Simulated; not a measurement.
Cs₂TiBr₆ (vacancy-ordered double perovskite), relaxed with r2SCAN: the symmetry is Fm-3m (No. 225, cubic); a = 10.830 Å in the conventional setting, 35.28 Å³ an atom. Around Cs lie 12 Br at 3.83 Å; around Ti lie 6 Br at 2.52 Å; around Br lie 1 Ti at 2.52 Å and 4 Cs at 3.83 Å. The primitive cell holds 9 atoms in 317.52 Å³. The values are computed, spin-unpolarised, and not measurements.

Computed values: HSE06 (2×2×2) gives a least gap of 2.76 eV, with the direct gap within 0.05 eV of it. r2SCAN's ε∞ is 3.54.

(1) What is the density?

(2) At what wavelength does absorption set in by HSE06, excitons left aside?

(3) What refractive index and reflectivity at normal incidence follow, below the gap and above the phonons?

Results:

(1) The cell holds 2 Cs, 1 Ti, 6 Br: M = 2×132.905 + 1×47.867 + 6×79.904 = 793.10 u in V = 317.52 Å³. ρ = 1.66054 × M/V = 1.66054 × 793.10/317.52 = 4.148 g/cm³, for the static r2SCAN lattice.

(2) λ = 1239.84 eV nm/E: 449 nm for the least gap. The direct edge lies in the visible range.

(3) n = √3.54 = 1.881; R = ((n − 1)/(n + 1))² = (0.881/2.881)² = 9.4 % a face.

The runs are scalar-relativistic, without spin-orbit coupling.

The meshes of the hybrids are coarse, so their gaps aren't converged to the digits shown.

Run times: 6 timed runs behind this (inputs of 9 atoms) took 3.8 s to 3.4 min of wall time each (median 22 s), on 4 threads of Arm Neoverse V1. Of these: r2SCAN relaxation, 26 s; HSE06 single point, 63 s. This isn't a like-for-like benchmark. The hosts were shared, and the program was a development build.
